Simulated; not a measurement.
Structures of Sb₃P: which is lowest?

Plane-wave DFT with scalar-relativistic PAW potentials, cutoff 420 eV, Γ-centred meshes chosen by cell and gap, Gaussian smearing with energies taken to zero width. Every cell was relaxed (cell and atoms) in a run of its own, within the symmetry of its start. Functional: PBE.

Relaxed structures (starts from databases or built by putting these elements on another compound's sites):
A. P6/mmm, 4 atoms in the computed cell, a = 5.274 Å, c = 5.175 Å; sites (symmetry × multiplicity) Sb -6m2 × 2 + 6/mmm × 1, P 6/mmm × 1; start: built
B. Fm-3m, 4 atoms in the computed cell, a = 7.289 Å; sites (symmetry × multiplicity) Sb -43m × 8 + m-3m × 4, P m-3m × 4; start: built
C. Pm-3m, 4 atoms in the computed cell, a = 4.608 Å; sites (symmetry × multiplicity) Sb 4/mm.m × 3, P m-3m × 1; start: built
D. Pm-3n, 8 atoms in the computed cell, a = 5.838 Å; sites (symmetry × multiplicity) Sb -4m.2 × 6, P m-3. × 2; start: built

Question: Rank them by energy. Could pressure change the order?

Answer:
```csv
structure,group,E − E(lowest) (meV/atom),V (Å³/atom),gap on mesh (eV)
B,Fm-3m,0.0,24.21,0.00
C,Pm-3m,100,24.46,0.00
D,Pm-3n,190,24.87,0.00
A,P6/mmm,260,31.17,0.00
```

B is lowest, 100 meV/atom under C. The lowest is also the densest of these, so pressure wouldn't bring one of the others in at first order. Other structures may lie lower than all of these, and vibrations aren't counted.

Spin-orbit coupling is left out, which matters for the bands of heavy elements.

Timing: 4 timed runs behind this (PBE cell relaxation; inputs of 4 to 8 atoms) needed 44 s to 1.8 min of wall time each, on one thread of Arm Neoverse V1. Launch command: `dft run input.yaml --threads 1 --pin off --max-ram 2560MiB --backend cpu --events-out ev --progress --plain --runs-dir out`. The hosts were shared, so the times are rough. The program was a development build.
